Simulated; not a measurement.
## Mg started on an Al site next to a N vacancy in wurtzite AlN, 95 atoms, charge +2

Level of theory: DFT, PBEsol, PAW, plane waves.

Command:

```sh
dft run in.yaml --threads 8 --pin off --max-ram 118750MiB --runs-dir r --events-out ev --progress --plain --backend cuda --devices 0,
```

The input less its lattice and atoms (starting moments on atoms near the defect: 2 μB in all):

```yaml
crystal:
  symmetry: { detect: false }
kpoints:
  mp_grid: { grid: [1, 1, 1], shift: [0.25, 0.25, 0.25] }
hamiltonian:
  xc: pbesol
total_charge: 2
magnetization:
  spin_polarized: true
scf:
  occupations: { method: fermi_dirac, width: 0.01 }
relax:
  f_tol: 0.03
  max_steps: 80
  escape_saddle: false
  adjacent_minimum: "off"
output:
  forces: true
  eigenvalues: true
  populations: true
  charged_corrections: { epsilon: 8.5 }
```

Start:

```xyz
95
Lattice="9.3414 0.0000 0.0000 0.0000 10.7866 0.0000 0.0000 0.0000 9.9671" Properties=species:S:1:pos:R:3 pbc="T T T"
Al    1.5393    0.9009    2.4581
Al    1.5529    0.8783    7.4347
Al    0.0213    3.6101    2.4271
Al    0.0127    3.6359    7.4632
Al    4.6530    0.9233    2.4821
Al    4.6611    0.8930    7.4441
Al    3.1553    3.6042    2.5066
Al    3.1194    3.5939    7.4824
Al    1.5524    6.2849    2.4743
Al    1.5687    6.2821    7.4504
Al    9.3340    8.9735    2.4842
Al    0.0192    8.9836    7.4334
Al    7.8017    0.9230    2.4922
Al    7.7693    0.8656    7.4881
Al    6.2381    3.5955    2.4542
Al    6.2522    3.5975    7.4816
Al    4.7000    6.3199    2.4597
Al    4.7447    6.2761    7.4952
Al    3.1190    8.9906    2.4723
Al    3.1087    9.0083    7.4688
Al    7.7981    6.3115    2.4826
Al    7.7813    6.2940    7.4361
Al    6.2111    9.0105    2.4740
Al    6.2480    8.9730    7.4465
Al    0.0263    1.8159    4.9726
Al    0.0375    1.7847    9.9631
Al    3.0903    1.7807    4.9616
Al    3.1306    1.8490    9.9270
Al    1.5902    4.5099    4.9938
Al    1.5489    4.4972    9.9280
Al    0.0013    7.1802    4.9716
Al    9.3362    7.1834    0.0093
Al    6.2623    1.8000    4.9992
Al    6.2306    1.8158    0.0198
Al    4.6934    4.4801    9.9376
Al    3.1228    7.1952    4.9487
Al    3.1054    7.1928    0.0103
Al    1.5422    9.8902    4.9677
Al    1.5545    9.8605    0.0136
Al    7.7724    4.5061    4.9612
Al    7.7902    4.4971    9.9571
Al    6.2300    7.2191    4.9960
Al    6.2118    7.2099    0.0020
Al    4.6797    9.8933    4.9717
Al    4.6867    9.8874    9.9640
Al    7.7573    9.8807    4.9525
Al    7.7832    9.9186    9.9584
N     0.0004    1.7678    1.8827
N     0.0450    1.7998    6.9271
N     3.1441    1.7933    1.8903
N     3.1130    1.8246    6.8856
N     1.5813    4.5094    1.8619
N     1.5201    4.4856    6.9140
N     0.0137    7.2024    1.8796
N     0.0055    7.1620    6.8589
N     6.2415    1.8095    1.8645
N     6.2359    1.7981    6.8547
N     4.6675    4.5061    1.9072
N     4.6716    4.4555    6.8979
N     3.1049    7.1624    1.8952
N     3.0875    7.2099    6.8682
N     1.5433    9.9229    1.8879
N     1.5290    9.8926    6.8814
N     7.7819    4.4707    1.9216
N     7.8148    4.4573    6.8809
N     6.1957    7.1540    1.8991
N     6.2275    7.1429    6.8865
N     4.6727    9.8752    1.9267
N     4.6559    9.8614    6.8866
N     7.8105    9.8790    1.9107
N     7.8093    9.8691    6.8765
N     1.5385    0.9106    4.3639
N     1.5322    0.9112    9.3945
N     9.3390    3.5862    4.3185
N     0.0169    3.5971    9.3348
N     4.6752    0.9282    4.3763
N     4.6858    0.8865    9.3852
N     3.1001    3.5973    9.3444
N     1.5368    6.2947    4.3477
N     1.5562    6.3017    9.3696
N     0.0228    8.9969    4.3768
N     9.3310    9.0012    9.3586
N     7.7982    0.8590    4.3783
N     7.7883    0.8878    9.3664
N     6.1982    3.5771    4.3543
N     6.2383    3.6044    9.3573
N     4.6510    6.3128    4.3709
N     4.6518    6.2821    9.3450
N     3.1368    8.9431    4.3533
N     3.1066    9.0020    9.3502
N     7.7901    6.2797    4.4080
N     7.7790    6.2603    9.3939
N     6.2265    8.9921    4.3856
N     6.2249    8.9207    9.3452
Mg    4.6427    4.4457    4.9215
```

Steps:

```json
{"step": "start", "energy less the first (eV)": "0.000", "largest force component (eV/Å)": "2.279"}
{"step": "1", "energy less the first (eV)": "-1.829", "largest force component (eV/Å)": "1.921"}
{"step": "2", "energy less the first (eV)": "-3.304", "largest force component (eV/Å)": "1.137"}
{"step": "3", "energy less the first (eV)": "-3.634", "largest force component (eV/Å)": "0.447"}
{"step": "4", "energy less the first (eV)": "-3.712", "largest force component (eV/Å)": "0.262"}
{"step": "5", "energy less the first (eV)": "-3.716", "largest force component (eV/Å)": "0.291"}
{"step": "6", "energy less the first (eV)": "-3.726", "largest force component (eV/Å)": "0.032"}
{"step": "7", "energy less the first (eV)": "-3.726", "largest force component (eV/Å)": "0.032"}
{"step": "8", "energy less the first (eV)": "-3.727", "largest force component (eV/Å)": "0.004"}
```

End:

```
Al N Mg
1.0
     9.34145    0.00000    0.00000
     0.00000   10.78657    0.00000
     0.00000    0.00000    9.96706
Al N Mg
47 47 1
Direct
  0.16634 0.08282 0.24782
  0.16211 0.08119 0.75182
  0.00038 0.33303 0.24786
  0.99594 0.33071 0.75131
  0.50216 0.08243 0.24759
  0.50545 0.08136 0.75118
  0.33493 0.33368 0.18061
  0.33382 0.33312 0.75853
  0.16741 0.58491 0.24743
  0.16788 0.58806 0.75117
  0.99965 0.83348 0.24682
  0.99960 0.83286 0.74899
  0.83392 0.08253 0.24869
  0.83354 0.08179 0.74927
  0.66914 0.33149 0.24774
  0.66778 0.33178 0.75023
  0.50047 0.58639 0.24792
  0.49990 0.58523 0.75005
  0.33361 0.83374 0.24836
  0.33387 0.83427 0.74899
  0.83342 0.58331 0.24783
  0.83288 0.58309 0.74799
  0.66831 0.83318 0.24739
  0.66753 0.83257 0.74823
  0.99924 0.16574 0.50024
  0.99921 0.16583 0.00030
  0.33438 0.12949 0.51482
  0.33374 0.15699 0.99593
  0.13263 0.43542 0.51485
  0.15826 0.42133 0.99567
  0.99603 0.67017 0.49796
  0.99863 0.66762 0.99915
  0.67074 0.16528 0.49925
  0.66868 0.16553 0.99940
  0.50927 0.42147 0.99204
  0.33507 0.66996 0.49918
  0.33391 0.66844 0.99926
  0.16360 0.91281 0.49848
  0.16616 0.91468 0.99950
  0.82989 0.41521 0.49695
  0.83381 0.41732 0.99976
  0.66693 0.66817 0.49718
  0.66872 0.66817 0.99850
  0.50373 0.91165 0.49775
  0.50149 0.91468 0.99936
  0.83416 0.91687 0.49884
  0.83378 0.91666 0.99820
  0.00104 0.16703 0.19090
  0.99998 0.16635 0.68994
  0.33416 0.16396 0.18905
  0.33317 0.16718 0.69436
  0.16516 0.41828 0.18871
  0.16783 0.41597 0.69457
  0.00044 0.66648 0.18984
  0.00045 0.66589 0.68818
  0.66717 0.16532 0.18902
  0.66783 0.16592 0.68977
  0.50394 0.41851 0.18779
  0.49703 0.41503 0.70591
  0.33256 0.66740 0.18898
  0.33340 0.66785 0.68967
  0.16687 0.91700 0.19001
  0.16660 0.91703 0.68876
  0.83514 0.41660 0.18965
  0.83369 0.41604 0.68789
  0.66832 0.66706 0.18839
  0.66672 0.66612 0.68832
  0.50061 0.91633 0.19009
  0.50034 0.91697 0.68815
  0.83412 0.91695 0.18854
  0.83398 0.91599 0.68929
  0.16608 0.08325 0.43972
  0.16510 0.08175 0.94025
  0.00280 0.33238 0.43961
  0.99895 0.33235 0.93979
  0.50218 0.08236 0.43956
  0.50204 0.08176 0.93964
  0.33227 0.33224 0.95722
  0.16712 0.58531 0.43957
  0.16654 0.58528 0.93960
  0.99914 0.83350 0.43778
  0.00014 0.83296 0.93919
  0.83592 0.08195 0.43952
  0.83443 0.08306 0.93945
  0.67516 0.32566 0.43477
  0.67027 0.33175 0.94037
  0.49844 0.59446 0.43498
  0.50081 0.58687 0.94023
  0.33229 0.83634 0.43967
  0.33359 0.83432 0.93940
  0.83370 0.58198 0.43934
  0.83392 0.58279 0.93871
  0.66986 0.83408 0.43819
  0.66763 0.83373 0.93858
  0.51509 0.42488 0.50511
```

The calculation finished and met its thresholds.

Time: 18 s of wall time on one NVIDIA GB300 with 8 processor threads, on a host shared with other runs; peak host memory 2 GiB.

**Question.** How much energy did the relaxation gain, and which atom moved most?

**Answer.** 3.73 eV in 8 steps, from a start with small random displacements; atom 7 (Al) moved 0.71 Å, the median atom 0.04 Å (drift of the whole cell removed).

The moment started at 2 μB and ended at 0.0 μB; no other spin state is shown. The program warned that the state may not be the lowest. The one k point has no symmetry partners, which can distort the end along one axis.
